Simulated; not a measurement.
A 12-atom cell of SiGeO₄ built on monoclinic HfO2 (relaxed group P2_12_12), relaxed with r2SCAN. The symmetry is P2_12_12 (No. 18, orthorhombic); a = 4.185 Å, b = 4.628 Å, c = 5.187 Å in the conventional setting, 8.37 Å³ an atom. Si is surrounded by 6 O at 1.77–1.82 Å; Ge is surrounded by 6 O at 1.84–1.93 Å; O is surrounded by 2 Si at 1.77–1.81 Å and 1 Ge at 1.93 Å; O is surrounded by 1 Si at 1.82 Å and 2 Ge at 1.84–1.86 Å.

```yaml
crystal:
  lattice:
    - [4.61307, 0.00000, 0.37009]
    - [0.00000, 4.18466, 0.00000]
    - [-0.41477, 0.00000, 5.16990]
  atoms:
    - { symbol: Si, position: [0.25000, 0.50000, 0.40735] }
    - { symbol: Si, position: [0.75000, 0.00000, 0.59265] }
    - { symbol: Ge, position: [0.75000, 0.50000, 0.09756] }
    - { symbol: Ge, position: [0.25000, 0.00000, 0.90244] }
    - { symbol: O, position: [0.42647, 0.76164, 0.62522] }
    - { symbol: O, position: [0.57353, 0.26164, 0.37478] }
    - { symbol: O, position: [0.58731, 0.22578, 0.85598] }
    - { symbol: O, position: [0.41269, 0.72578, 0.14402] }
    - { symbol: O, position: [0.08731, 0.27422, 0.14402] }
    - { symbol: O, position: [0.91269, 0.77422, 0.85598] }
    - { symbol: O, position: [0.92647, 0.73836, 0.37478] }
    - { symbol: O, position: [0.07353, 0.23836, 0.62522] }
```

3 runs of the program on this cell differ in the functional (and in the settings that go with it). Levels are in eV from each run's valence top; v1 is the last filled band, c1 the first empty one.

Run A, mean stress +10.6 GPa (compression positive):
```tsv
point	v5	v3	v1	c1	c2	c3
Γ	-1.09	-0.37	0.00	3.54	6.26	7.96
X	-1.42	-0.47	-0.26	5.57	5.57	7.57
S	-1.48	-0.70	-0.55	5.36	5.36	7.34
Y	-1.20	-0.59	-0.35	5.64	5.64	8.21
```

Run B, mean stress -1.8 GPa (compression positive):
```tsv
point	v5	v3	v1	c1	c2	c3
Γ	-1.13	-0.44	0.00	6.24	9.13	10.84
X	-1.45	-0.55	-0.34	8.42	8.42	10.43
S	-1.55	-0.80	-0.67	8.18	8.18	10.19
Y	-1.26	-0.64	-0.40	8.50	8.50	11.13
```

Run C, mean stress 0.0 GPa (compression positive):
```tsv
point	v5	v3	v1	c1	c2	c3
Γ	-1.11	-0.39	0.00	4.31	7.09	8.91
X	-1.44	-0.49	-0.28	6.37	6.37	8.51
S	-1.50	-0.73	-0.58	6.14	6.14	8.30
Y	-1.22	-0.60	-0.36	6.44	6.44	9.21
```

Q: Match the runs to PBE, r2SCAN, PBE0.

A: A is PBE, B is PBE0, C is r2SCAN. In order of the gap: PBE 3.54, r2SCAN 4.31, PBE0 6.24 eV. The stress vanishes for r2SCAN, which relaxed the cell.

These are computed values for a spin-unpolarised cell that may be hypothetical; none is a measurement.

The runs are scalar-relativistic, without spin-orbit coupling.

The program warns that its thresholds are loose for a hybrid's stress.

The meshes of the hybrids are coarse, so their gaps aren't converged to the digits shown.

Wall-clock times with 12 atoms in the input: PBE band structure, 4.8 s; r2SCAN relaxation, 9.1 s; r2SCAN single point, 11 s; PBE relaxation, 34 s; PBE0 single point, 44 s. They ran on one NVIDIA H100 GPU, with 2 threads of AMD EPYC 7R13 (Zen 3). Each time covers all that its run computed. The hosts were shared, so the times are rough. The program was a development build.
